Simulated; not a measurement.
input.yaml

```yaml
crystal:
  lattice:
    - [0.0, 2.6182834925, 2.6182834925]
    - [2.6182834925, 0.0, 2.6182834925]
    - [2.6182834925, 2.6182834925, 0.0]
  atoms:
    - { symbol: V, position: [0.125, 0.125, 0.125] }
    - { symbol: V, position: [0.875, 0.875, 0.875] }
hamiltonian:
  xc: r2scan
  pseudopotentials:
    kind: paw
    paw:
      V: "pseudopotentials/V.paw"
basis:
  ecutwfc: 500
  fft_grid_basis: typed
kpoints:
  mp_grid: { grid: [17, 17, 17], shift: [0, 0, 0] }
magnetization:
  spin_polarized: false
scf:
  occupations: { method: fermi_dirac, width: 0.1 }
output:
  write_density: true
  write_potential: true
  elf: true
  volumetric_format: npy
```

Output

```
Engine: dft, x86_64-unknown-linux-gnu
Pseudopotentials: kind: paw
Pseudopotential: V, paw, valence charge 13, recommended cutoff 500 eV (meta_gga) 
Functional definition: r2SCAN
  parameter k0 = 0.174
  parameter k1 = 0.065
  parameter a1 = 4.9479
  exchange = r2scan_x(k0 = k0, k1 = k1, a1 = a1)
  correlation = r2scan_c
Crystal: 2 atoms, lattice volume = 35.899 Å³
Basis set: ecut = 500 eV, 941 PW (Γ), exchange–correlation on 120×120×120 points (64 copies of the dense FFT grid, shifted against one another)
Bands: 17, of which v1, the nominal top of the filled ones, is band 13 counted from 1 (12 counted from 0)
Symmetry: 48 space group operations
Space group: Fd-3m (ITA 227), of the structure as read, at distance tolerance 3.3e-5 Å
k-points: 165 of 4913
Non-local potential: V, projectors of the file, l = 0: 3, l = 1: 2, l = 2: 3, l = 3: 1
PAW form: soft (Blöchl's): semilocal exchange-correlation on the pseudo side does not see the compensation charge
PAW frozen core: V, regenerated for the run's functional (the file was generated under x = pbe(κ = 0.804, μ = 0.2195149727645171), c = pbe(β = 0.06672455060314922))
PAW one-centre angular grid: V, 590 points (default); XC on 160 Gauss nodes
Initial density: superposition of atomic densities (neutral atoms: chi_scale 0, normalization atom), corrected by the library's trained network
Initial wavefunctions: pseudopotential atomic-orbital guess
Functional: x = r2scan, c = r2scan; τ floored in thin density (d = 2e-4 eV/Å³)
SCF iter   1: F=—  HF=-5828.867946 eV  |F-HF|=—  |Δ(HF+E_count)|=         —  Δρ=1.49e-2  dr2=6.89e-2  dr2_τ=5.01e-2  ethr=1.77e-3  ⟨swp⟩=3.2  Hψ=11161  notcnv=0
SCF iter   2: F=—  HF=-5828.988403 eV  |F-HF|=—  |Δ(HF+E_count)|=   1.20e-1  Δρ=6.23e-3  dr2=8.16e-3  dr2_τ=1.02e-3  ethr=2.65e-4  ⟨swp⟩=2.7  Hψ=6360  notcnv=0
SCF iter   3: F=—  HF=-5828.997281 eV  |F-HF|=—  |Δ(HF+E_count)|=   8.88e-3  Δρ=3.93e-3  dr2=3.75e-3  dr2_τ=3.21e-4  ethr=3.14e-5  ⟨swp⟩=2.0  Hψ=4279  notcnv=0
SCF iter   4: F=—  HF=-5829.003474 eV  |F-HF|=—  |Δ(HF+E_count)|=   6.19e-3  Δρ=9.39e-4  dr2=5.39e-4  dr2_τ=4.49e-6  ethr=1.44e-5  ⟨swp⟩=2.2  Hψ=4307  notcnv=0
SCF iter   5: F=—  HF=-5829.004066 eV  |F-HF|=—  |Δ(HF+E_count)|=   5.92e-4  Δρ=4.41e-4  dr2=1.14e-4  dr2_τ=1.44e-6  ethr=2.07e-6  ⟨swp⟩=2.0  Hψ=3699  notcnv=0
SCF iter   6: F=—  HF=-5829.004180 eV  |F-HF|=—  |Δ(HF+E_count)|=   1.15e-4  Δρ=1.33e-4  dr2=2.81e-6  dr2_τ=3.21e-7  ethr=4.39e-7  ⟨swp⟩=2.0  Hψ=3852  notcnv=0
SCF iter   7: F=—  HF=-5829.004196 eV  |F-HF|=—  |Δ(HF+E_count)|=   1.52e-5  Δρ=4.36e-5  dr2=4.01e-7  dr2_τ=1.79e-8  ethr=1.08e-8  ⟨swp⟩=2.7  Hψ=5262  notcnv=0
SCF iter   8: F=-5829.004197 eV  HF=-5829.004197 eV  |F-HF|=2.33e-8  |Δ(HF+E_count)|=   9.68e-7  Δρ=1.11e-5  dr2=2.94e-8  dr2_τ=9.63e-10  ethr=3.85e-10  ⟨swp⟩=4.0  Hψ=8934  notcnv=0
SCF 1 converged in 8 iterations: F = -5829.004197 eV  dr2 = 2.94e-8
SCF converged after 8 iterations
Free energy (F): -5829.004197 eV
Harris-Foulkes:  -5829.004197 eV  (|F-HF|=2.33e-8)
Internal energy: -5828.851059 eV  (E = F + TS)
E sigma→0 (E₀):  -5828.927628 eV
Entropy (-TS):   -0.153137 eV (-76.569 meV/atom)
Fermi energy:    11.703568 eV
--- Per-component energies (eV) ---
  E_band       = -438.150239
  E_kinetic    = 675.535010
  E_local      = -2572.293914  (includes V_loc(G=0)·N_el)
  E_nonlocal   = -76.869107
  E_hartree    = 1149.201935
  E_xc         = -249.178666
  E_vxc        = -363.878318  (∫ρ·V_xc dr)
  E_paw        = -2251.359570  (= ΣΔE_a)
  E_vpaw       = -424.197865  (= ΣTr[D̂ρ^β])
  E_aug_tail   = 0.000357  (compensation charges beyond the density's cutoff)
  E_vtau       = 25.158298  (kinetic-family band-sum trace: ∫τ·v_τ [+ j·A + Jᵃ·Aᵃ] dr)
  E_ewald      = -2503.355540
  E_core_change = -0.531562  (= ΣΔE_core)
  E_smearing   = -0.153137  (= −TS)
  E_closure    = -0.000000  (closes the sum)
  Σ components = -5829.004197   (vs F -5829.004197, Δ=0.00e0)
--- Band table (eV; the first three rows and the last of 165) ---
  k-point 0: bands = ["-54.5873", "-53.8688", "-27.5383", "-27.5383", "-27.5383", "-26.5740", "-26.5740", "-26.5740", "5.9989", "10.5970", "10.5970", "11.0628", "11.0628", "11.0628", "13.3624", "13.3624", "13.3624"]
  k-point 1: bands = ["-54.5828", "-53.8734", "-27.5429", "-27.5429", "-27.5386", "-26.5745", "-26.5694", "-26.5694", "6.0683", "10.5374", "10.5374", "11.0660", "11.1475", "11.1475", "13.2914", "13.3544", "13.3544"]
  k-point 2: bands = ["-54.5697", "-53.8873", "-27.5556", "-27.5556", "-27.5394", "-26.5756", "-26.5563", "-26.5563", "6.2736", "10.4354", "10.4354", "11.0795", "11.3139", "11.3139", "13.0836", "13.3415", "13.3415"]
  k-point 164: bands = ["-54.2572", "-54.2083", "-27.7932", "-27.7759", "-27.1061", "-27.0105", "-26.3394", "-26.3257", "9.2000", "9.2894", "11.4759", "11.5325", "12.0631", "12.1350", "12.4269", "12.6474", "15.7614"]
```

Launched by

```sh
dft run input.yaml --threads 1 --pin off --max-ram 3584MiB --backend cpu --events-out ev --progress --plain --runs-dir out
```

On 1 thread of Intel(R) Xeon(R) Platinum 8259CL CPU @ 2.50GHz (Skylake/Cascade Lake) (shared host) this took about 15 s of wall time and 15 s of CPU time.
